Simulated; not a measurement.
The guess for SiW2 was proposed by analogy with related compounds (I4/mcm, No. 140). Its size is a guess.

```xyz
6
Lattice="-3.0750 3.0750 2.5050 3.0750 -3.0750 2.5050 3.0750 3.0750 -2.5050" Properties=species:S:1:pos:R:3 pbc="T T T"
Si    0.0000    0.0000    1.2525
Si    0.0000    0.0000    3.7575
W     4.0713    0.9963    0.0000
W    -0.9963    2.0787    2.5050
W     2.0787    0.9963    2.5050
W     0.9963    2.0787    0.0000
```

Level of theory: DFT PBE, scalar-relativistic, plane waves, PAW. Cutoff 420 eV, Gaussian smearing, Γ-centred meshes. Cell and atoms relax first on a coarse mesh, the cell is then made exact in the group found at 0.06 to 0.08 Å, and last on a converged mesh; the steps can't lower the symmetry of their start. No spin polarisation.

A guess keeps its type if space group and coordination stay and the shape of the cell changes little (axis ratios within about 15 %, angles within 6°); the volume may change.

Question: Does this structure survive the relaxation?

Answer: It keeps its type. The symmetry stays I4/mcm (No. 140). The volume per atom shrinks by 7.1 %, from 15.8 to 14.7 Å³. The shortest distance goes from 2.50 Å (Si–Si) to 2.46 Å (Si–Si). The ratio c/a of the conventional cell changes by a factor of 1.01. Counting neighbours within 15 % of an atom's shortest distance, the start has Si 10, W 7 and the end Si 10, W 7.

The last run used an 8×8×8 mesh for its 6-atom cell and Gaussian smearing of 0.10 eV. Spin–orbit coupling, which can matter for W, is left out. Symmetry constrained the relaxation, so the result can be a saddle point. Another cell of the same search, in P4/nmm, lies 24 meV/atom lower, so this cell isn't the stable form at this level.

Time and hardware: 3 of the runs behind this (PBE cell relaxation; inputs of 6 atoms) needed 17 to 76 s of wall time each, on one thread of Arm Neoverse V1. Launch command: `dft run input.yaml --threads 1 --pin off --max-ram 2560MiB --backend cpu --events-out ev --progress --plain --runs-dir out`. The hosts were shared, so the times are rough. The program was a development build.
